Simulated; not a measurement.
Level of theory: DFT PBE, scalar-relativistic, plane waves, PAW. All cells share a 420 eV cutoff and Γ-centred k meshes spaced about 0.3 Å⁻¹ or finer (0.25 for metals, 2π included). No spin polarisation in the final relaxations.

These are static total energies at zero pressure. All come from trial cells, and lower structures may exist.

Problem. Order these relaxed structures of Ga2Ge2Se3 by energy, lowest first, with the energy over the lowest of them.
A.

Space group R-3m:H (No. 166). a = 3.986 Å, b = 3.986 Å, c = 35.991 Å, α = 90.00°, β = 90.00°, γ = 120.00°
```tsv
atom	site	symmetry	x	y	z
Ga	6c	3m	0.0000	0.0000	0.7100
Ge	6c	3m	0.3333	0.6667	0.8060
Se	3a	-3m	0.0000	0.0000	0.0000
Se	6c	3m	0.6667	0.3333	0.8967
```

B.

Space group I2_13 (No. 199). a = 8.740 Å, b = 8.740 Å, c = 8.740 Å, α = 90.00°, β = 90.00°, γ = 90.00°
```tsv
atom	site	symmetry	x	y	z
Ga	8a	.3.	0.1889	0.1889	0.1889
Ge	8a	.3.	0.5385	0.9615	0.0385
Se	12b	2..	0.5000	0.2500	0.1402
```

C.

Space group P3m1 (No. 156). a = 3.921 Å, b = 3.921 Å, c = 13.685 Å, α = 90.00°, β = 90.00°, γ = 120.00°
| atom | site | symmetry | x | y | z |
| --- | --- | --- | --- | --- | --- |
| Ga | 1b | 3m. | 0.3333 | 0.6667 | 0.4003 |
| Ga | 1a | 3m. | 0.0000 | 0.0000 | 0.1128 |
| Ge | 1a | 3m. | 0.0000 | 0.0000 | 0.7359 |
| Ge | 1b | 3m. | 0.3333 | 0.6667 | 0.7920 |
| Se | 1c | 3m. | 0.6667 | 0.3333 | 0.4807 |
| Se | 1b | 3m. | 0.3333 | 0.6667 | 0.2265 |
| Se | 1c | 3m. | 0.6667 | 0.3333 | 0.0218 |

Solution. C (0 meV/atom), A (23 meV/atom), B (133 meV/atom). Forms: C P3m1; A R-3m; B I2_13. Counting Ge or Se atoms around Ga (for each partner element, those within 1.25 times its shortest distance or 1.15 times the sum of covalent radii, where it is the nearest in units of that sum or under 1.3; a plus sign parts groups by distance over the sum of covalent radii; a slash parts the counts of unlike sites): C has Ga 4/6; A has Ga 3+3; B has Ga 3+3. C holds Ge–Ge nets (shortest 2.39 Å) (bonds between like non-metal atoms; other contacts aren't counted).

Weakly bound directions are ill-defined at this level, which has no dispersion term (P3m1), and this can change margins and order among such cells. With atoms moved at random, P3m1 came back. Without a clear test, and held by symmetry: R-3m and I2_13.

Some candidate types were left out of the draw beforehand, so a known form may be missing.

Cost: 6 of the runs behind this (PBE cell relaxation; inputs of 7 to 14 atoms) needed 42 s to 14 min of wall time each (median 1.7 min), on one thread of Intel Xeon at 2.7 GHz. Launch command: `dft run input.yaml --threads 1 --pin off --max-ram 2560MiB --backend cpu --events-out ev --progress --plain --runs-dir out`. The hosts were shared, so the times are rough. The program was a development build.
